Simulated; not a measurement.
The calculation used DFT PBE, scalar-relativistic, plane waves, PAW. All cells share a 420 eV cutoff and Γ-centred k meshes spaced at most about 0.3 Å⁻¹ (about 0.25 or finer for metals, 2π included). No spin polarisation.

These are static total energies at zero pressure.

Two relaxed structures of Cd₂I₃:

A.

```
Cd I
1.0
     4.44078    0.00000    0.00000
    -2.22039    3.84583    0.00000
     0.00000    0.00000   11.28565
Cd I
2 3
Direct
  0.33333 0.66667 0.17502
  0.66667 0.33333 0.82498
  0.33333 0.66667 0.68187
  0.66667 0.33333 0.31813
  0.00000 0.00000 0.00000
```

B.

```
Cd I
1.0
     5.71829    0.00000    0.00000
     0.00000    5.91336    0.00000
     0.00000    0.00000    8.31141
Cd I
2 3
Direct
  0.50000 0.50000 0.50000
  0.00000 0.50000 0.50000
  0.00000 0.00000 0.50000
  0.00000 0.50000 0.00000
  0.00000 0.00000 0.00000
```

Task: Which would you expect to be lower, and how large is the difference?

Result: A is lower, by 0.38 eV/atom. A has space group P-3m1 (No. 164), 38.5 Å³/atom and no gap on its mesh; B has space group Pmmm (No. 47), 56.2 Å³/atom and no gap. Counting I atoms around Cd (those within 1.25 times the shortest such distance or 1.15 times the sum of covalent radii; a plus sign parts nearer from farther groups; the shortest distance is added where it is long for a bond; a slash parts the counts of unlike sites), A has Cd 6 and B has Cd 2/4+4 from 4.1 Å. B holds I–I chains (shortest 2.96 Å); in A the shortest I–I distance is 4.41 Å. Both come from invented guesses.

Weakly bound directions are ill-defined at this level, which has no dispersion term (P-3m1, Pmmm), and this can change margins and order among such cells. These runs have no spin–orbit coupling, which can matter for I. In P-3m1, Pmmm an odd number of electrons in the primitive cell allows no gap without spin; a larger cell or a magnetic state could open one. Cells relaxed within their symmetry can be saddle points.
